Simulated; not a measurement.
Input, command and steps of a relaxation.

```yaml
crystal:
  lattice:
    - [-2.9169793966, 3.5399311455, 3.4311130932]
    - [2.9169793966, -3.5399311455, 3.4311130932]
    - [2.9169793966, 3.5399311455, -3.4311130932]
  atoms:
    - { symbol: Ga, position: [0.0594860181, 0.8094860181, 0.25] }
    - { symbol: Ga, position: [0.9405139819, 0.1905139819, 0.75] }
    - { symbol: Cl, position: [0.625, 0.25, 0.375] }
    - { symbol: Cl, position: [0.375, 0.75, 0.625] }
    - { symbol: Cl, position: [0.625, 0.75, 0.875] }
    - { symbol: Cl, position: [0.375, 0.25, 0.125] }
basis:
  ecutwfc: 420
kpoints:
  mp_grid: { grid: [4, 4, 4] }
hamiltonian:
  xc: pbe
scf:
  occupations: { method: gaussian, width: 0.1 }
  lower_state_search: "off"
output:
  forces: true
  stress: true
  eigenvalues: true
relax:
  adjacent_minimum: "off"
  f_tol: 0.04
  max_steps: 70
  cell: { stress_tol: 0.4 }
```

```bash
dft run input.yaml --threads 1 --pin off --max-ram 2560MiB --backend cpu --events-out ev --progress --plain --runs-dir out
```

Computed with DFT PBE, scalar-relativistic, plane waves, PAW.

Of 21 frames 10 are shown, positions in Å and forces in eV/Å; the SCF threshold varies from step to step. Steps run on the plane waves of an earlier cell, with a Pulay correction in the pressure. The basis is chosen afresh for the last frame, the zero of the energies, and at times for earlier ones too; energy and pressure step there, also at an unchanged geometry. Here that happened at step 16 (-11 meV/atom, 0.6 GPa); the frames before carry an error of that size. The end is built of chains, and without a dispersion correction their distances are poorly fixed.

```xyz
6
Lattice="-2.9170 3.5399 3.4311 2.9170 -3.5399 3.4311 2.9170 3.5399 -3.4311" Properties=species:S:1:pos:R:3:forces:R:3 pbc="T T T" step=1 free_energy_over_end_meV_per_atom=1507.98 pressure_GPa=19.71
Ga    2.9170   -1.7700    2.1238    0.0000    0.0000   -0.3952
Ga    0.0000    5.3099    1.3074    0.0000    0.0000    0.3952
Cl    0.0000    2.6549    1.7156    0.0000   10.7226    0.0096
Cl    2.9170    0.8850    1.7156    0.0000  -10.7226   -0.0096
Cl    2.9170    2.6549    1.7156    0.0000   10.7226   -0.0096
Cl    0.0000    0.8850    1.7156    0.0000  -10.7226    0.0096
6
Lattice="-3.2042 3.6954 3.3804 3.2042 -3.6954 3.3804 3.2042 3.6954 -3.3804" Properties=species:S:1:pos:R:3:forces:R:3 pbc="T T T" step=3 free_energy_over_end_meV_per_atom=571.71 pressure_GPa=3.59
Ga    3.2042   -1.8477    1.9376    0.0000    0.0000   -0.0185
Ga    0.0000    5.5430    1.4428    0.0000    0.0000    0.0185
Cl    0.0000    2.9446    1.6285    0.0000    2.8733   -0.0953
Cl    3.2042    0.7508    1.7519    0.0000   -2.8733    0.0953
Cl    3.2042    2.9446    1.7519    0.0000    2.8733    0.0953
Cl    0.0000    0.7508    1.6285    0.0000   -2.8733   -0.0953
6
Lattice="-3.4884 3.6021 3.3562 3.4884 -3.6021 3.3562 3.4884 3.6021 -3.3562" Properties=species:S:1:pos:R:3:forces:R:3 pbc="T T T" step=5 free_energy_over_end_meV_per_atom=251.28 pressure_GPa=2.67
Ga    3.4884   -1.8010    2.0099    0.0000    0.0000    0.1767
Ga    0.0000    5.4031    1.3463    0.0000    0.0000   -0.1767
Cl    0.0000    3.1267    1.6143    0.0000    0.3633    0.1161
Cl    3.4884    0.4753    1.7419    0.0000   -0.3633   -0.1161
Cl    3.4884    3.1267    1.7419    0.0000    0.3633   -0.1161
Cl    0.0000    0.4753    1.6143    0.0000   -0.3633    0.1161
6
Lattice="-3.6665 3.7070 3.5042 3.6665 -3.7070 3.5042 3.6665 3.7070 -3.5042" Properties=species:S:1:pos:R:3:forces:R:3 pbc="T T T" step=8 free_energy_over_end_meV_per_atom=154.84 pressure_GPa=-0.54
Ga    3.6665   -1.8535    2.6299    0.0000    0.0000    0.4558
Ga    0.0000    5.5604    0.8743    0.0000    0.0000   -0.4558
Cl    0.0000    3.3547    1.6768    0.0000    0.1562    0.0237
Cl    3.6665    0.3523    1.8274    0.0000   -0.1562   -0.0237
Cl    3.6665    3.3547    1.8274    0.0000    0.1562   -0.0237
Cl    0.0000    0.3523    1.6768    0.0000   -0.1562    0.0237
6
Lattice="-3.6552 3.6670 3.5409 3.6552 -3.6670 3.5409 3.6552 3.6670 -3.5409" Properties=species:S:1:pos:R:3:forces:R:3 pbc="T T T" step=10 free_energy_over_end_meV_per_atom=83.20 pressure_GPa=-0.90
Ga    3.6552   -1.8335    3.0655    0.0000    0.0000    0.3233
Ga    0.0000    5.5005    0.4754    0.0000    0.0000   -0.3233
Cl    0.0000    3.4008    1.7053    0.0000    0.2008   -0.0195
Cl    3.6552    0.2663    1.8357    0.0000   -0.2008    0.0195
Cl    3.6552    3.4008    1.8357    0.0000    0.2008    0.0195
Cl    0.0000    0.2663    1.7053    0.0000   -0.2008   -0.0195
6
Lattice="-3.5989 3.5284 3.6256 3.5989 -3.5284 3.6256 3.5989 3.5284 -3.6256" Properties=species:S:1:pos:R:3:forces:R:3 pbc="T T T" step=12 free_energy_over_end_meV_per_atom=33.80 pressure_GPa=-0.82
Ga    3.5989   -1.7642    3.5563    0.0000    0.0000    0.0081
Ga    0.0000    5.2925    0.0693    0.0000    0.0000   -0.0081
Cl    0.0000    3.4277    1.8060    0.0000    0.1573   -0.1469
Cl    3.5989    0.1006    1.8196    0.0000   -0.1573    0.1469
Cl    3.5989    3.4277    1.8196    0.0000    0.1573    0.1469
Cl    0.0000    0.1006    1.8060    0.0000   -0.1573   -0.1469
6
Lattice="-3.5699 3.4413 3.6086 3.5699 -3.4413 3.6086 3.5699 3.4413 -3.6086" Properties=species:S:1:pos:R:3:forces:R:3 pbc="T T T" step=14 free_energy_over_end_meV_per_atom=26.59 pressure_GPa=0.16
Ga    3.5699   -1.7207    3.5985    0.0000    0.0000   -0.0192
Ga    0.0000    5.1620    0.0101    0.0000    0.0000    0.0192
Cl    0.0000    3.4143    1.8098    0.0000    0.0602   -0.0353
Cl    3.5699    0.0271    1.7987    0.0000   -0.0602    0.0353
Cl    3.5699    3.4143    1.7987    0.0000    0.0602    0.0353
Cl    0.0000    0.0271    1.8098    0.0000   -0.0602   -0.0353
6
Lattice="-3.7027 3.4615 3.5878 3.7027 -3.4615 3.5878 3.7027 3.4615 -3.5878" Properties=species:S:1:pos:R:3:forces:R:3 pbc="T T T" step=17 free_energy_over_end_meV_per_atom=7.86 pressure_GPa=0.40
Ga    3.7027   -1.7308    3.5872    0.0000    0.0000    0.0003
Ga    0.0000    5.1923    0.0006    0.0000    0.0000   -0.0003
Cl    0.0000    3.4612    1.8020    0.0000    0.0005   -0.0100
Cl    3.7027    0.0004    1.7858    0.0000   -0.0005    0.0100
Cl    3.7027    3.4612    1.7858    0.0000    0.0005    0.0100
Cl    0.0000    0.0004    1.8020    0.0000   -0.0005   -0.0100
6
Lattice="-3.9944 3.4718 3.6183 3.9944 -3.4718 3.6183 3.9944 3.4718 -3.6183" Properties=species:S:1:pos:R:3:forces:R:3 pbc="T T T" step=19 free_energy_over_end_meV_per_atom=0.95 pressure_GPa=0.06
Ga    3.9944   -1.7359    3.6191    0.0000    0.0000   -0.0010
Ga    0.0000    5.2076   -0.0009    0.0000    0.0000    0.0010
Cl    0.0000    3.4716    1.7989    0.0000    0.0007   -0.0045
Cl    3.9944    0.0001    1.8194    0.0000   -0.0007    0.0045
Cl    3.9944    3.4716    1.8194    0.0000    0.0007    0.0045
Cl    0.0000    0.0001    1.7989    0.0000   -0.0007   -0.0045
6
Lattice="-4.0429 3.4756 3.6285 4.0429 -3.4756 3.6285 4.0429 3.4756 -3.6285" Properties=species:S:1:pos:R:3:forces:R:3 pbc="T T T" step=21 free_energy_over_end_meV_per_atom=0.00 pressure_GPa=0.04
Ga    4.0429   -1.7378    3.6291    0.0000    0.0000   -0.0014
Ga    0.0000    5.2135   -0.0007    0.0000    0.0000    0.0014
Cl    0.0000    3.4749    1.7971    0.0000    0.0018    0.0001
Cl    4.0429    0.0007    1.8314    0.0000   -0.0018   -0.0001
Cl    4.0429    3.4749    1.8314    0.0000    0.0018   -0.0001
Cl    0.0000    0.0007    1.7971    0.0000   -0.0018    0.0001
```

The start is a random arrangement. The cell swells from 23.6 to 34.0 Å³ an atom, so the end can be far from any stable crystal. At the end the space group is Cmmm (tolerance 0.05 Å).

Time: 2.5 min on 1 thread of Arm Neoverse V2 (shared host), peak memory 0.47 GiB.

The k mesh is coarse.